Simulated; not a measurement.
**Notes on NbRh3**

```xyz
4
Lattice="3.8942 0.0000 0.0000 0.0000 3.8942 0.0000 0.0000 0.0000 3.8942" Properties=species:S:1:pos:R:3 pbc="T T T"
Nb    0.0000    0.0000    0.0000
Rh    0.0000    1.9471    1.9471
Rh    1.9471    0.0000    1.9471
Rh    1.9471    1.9471    0.0000
```

Level: PBEsol, no spin polarisation; 420 eV; 9×9×9 Γ-centred mesh; gaussian occupations (width 0.0564 eV); the program, fixed geometry.

Q: What do density and ELF say about some of the short contacts?

A: Nb–Rh at 2.75 Å: least valence density 0.33 e/Å³ and ELF 0.24 there. Rh–Rh at 2.75 Å: least valence density 0.34 e/Å³ and ELF 0.29 there. These are pseudo-fields; inside the PAW spheres they differ from the all-electron ones.

Q: How is the charge shared?

A: Bader charges in e: Nb +1.39, Rh -0.46. In the mean Nb gives up most and Rh takes most.

Q: Is it stable against the elements?

A: -0.53 eV an atom against the elements' usual phases (free molecules for gases, crystals otherwise, with no correction for O₂ or N₂), so it is bound against them; other compounds may still compete. Relaxing would lower it.

Q: What happens at the Fermi level?

A: It is a metal, with about 2.4 states/eV a cell as the mean within 0.25 eV of the Fermi level, mostly Rh d (79 %).

Q: What does the stress say?

A: The pressure is -9.7 GPa (compression positive), so with the atoms held at these fractions the cell would first shrink.

Origin: a known structure type with other elements, at an estimated volume, so it need not be a known compound.

The run behind this (4 atoms in its input) took 20 s (wall time) on one thread (processor not recorded). The program was a development build.
